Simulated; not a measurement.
# Ligand exchange: C3H7Cl + GeH3(NH2) → C3H9N + GeH3Cl

Species: C3H7Cl (1-chloropropane) `CCCCl`, singlet; GeH3(NH2), singlet; C3H9N (propylamine) `CCCN`, singlet; GeH3Cl (chlorogermane) `[Cl][GeH3]`, singlet. The partners trade Cl for NH2: C–Cl and Ge–NH2 bonds give way to C–NH2 and Ge–Cl.

Shapes, held fixed at every level: PBE0-D4/def2-TZVP. Flexible molecules stand in one conformer, not always the lowest. Programs: an electronic-structure code. Electronic energies: no zero-point or thermal term.

```tsv
level	kind	ΔE (kJ/mol)	less CCSD(T)/def2-TZVPP	core time (sum over the molecules)
PBE-D4/def2-TZVPP	GGA	-55.6	-2.2	19 s
r2SCAN-D4/def2-TZVPP	meta-GGA	-56.3	-2.9	32 s
B3LYP-D4/def2-TZVPP	global hybrid	-56.4	-3.0	30 s
wB97X-V/def2-TZVPP	range-separated hybrid	-56.9	-3.5	51 s
B2PLYP/def2-TZVPP	double hybrid	-54.8	-1.4	36 s
MP2/def2-TZVPP	perturbation theory	-51.3	+2.1	–
CCSD(T)/def2-TZVPP	coupled cluster or CI	-53.4	0.0	11 min
```

The highest level, CCSD(T)/def2-TZVPP, gives ΔE = -53.4 kJ/mol; the levels span -56.9 to -51.3. The column of differences is taken from that level and isn't an error. No measured value is set beside it here. Relativity is left out for Ge unless named. Correlated rows may include outer-core shells of Ge, which these sets cover unevenly. Core time is wall time times threads, on shared x86 and Arm servers, and rough.

Cost: 28 timed runs behind this (inputs of 5 to 13 atoms) took 1 s to 7.6 min of wall time each (median 4.2 s), on 1 to 4 threads of various Arm Neoverse and Intel Xeon processors (where recorded). Some hosts were shared, so the times are rough. The program was a development build.
